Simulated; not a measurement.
**NaLuSe$_{2}$: reading a single point**

```
CELL_PARAMETERS angstrom
2.06883 3.58332 0.00000
-2.06883 3.58332 0.00000
0.00000 -2.38888 7.06202
ATOMIC_POSITIONS crystal
Na 0.00000 0.00000 0.00000
Lu 0.50000 0.50000 0.50000
Se 0.24238 0.24238 0.72714
Se 0.75762 0.75762 0.27286
```

The numbers come from plane-wave PAW DFT: PBE, no spin polarisation, 420 eV, 7×7×7 Γ-centred k points, fermi-dirac occupations (width 0.1 eV). Nothing was relaxed.

Problem. Is there a gap, and of what kind?

Solution. The gap is 2.01 eV, indirect (the least direct gap found is 2.69 eV).

Problem. Is it stable against the elements?

Solution. -1.65 eV an atom against the elements' usual phases (free molecules for gases, crystals otherwise, with no correction for O₂ or N₂), so it is bound against them; other compounds may still compete. Relaxing would lower it.

Problem. Which orbitals make up the band edges?

Solution. Within 0.7 eV of the edges, the states project mainly on Se p (93 %) below the gap and on Lu d (79 %) above it.

Problem. Which element gives electrons and which takes them?

Solution. Bader charges in e: Na +0.85, Lu +1.86, Se -1.36. In the mean Lu gives up most and Se takes most.

Origin: a known structure type with other elements, at an estimated volume, so it need not be a known compound.

Cost: the run behind this (4 atoms in its input) took 32 s of wall time on one thread (processor not recorded). Command: `dft run input.yaml --threads 1 --pin off --max-ram 2560MiB --backend cpu --events-out ev --progress --plain --runs-dir out`. The program was a development build.
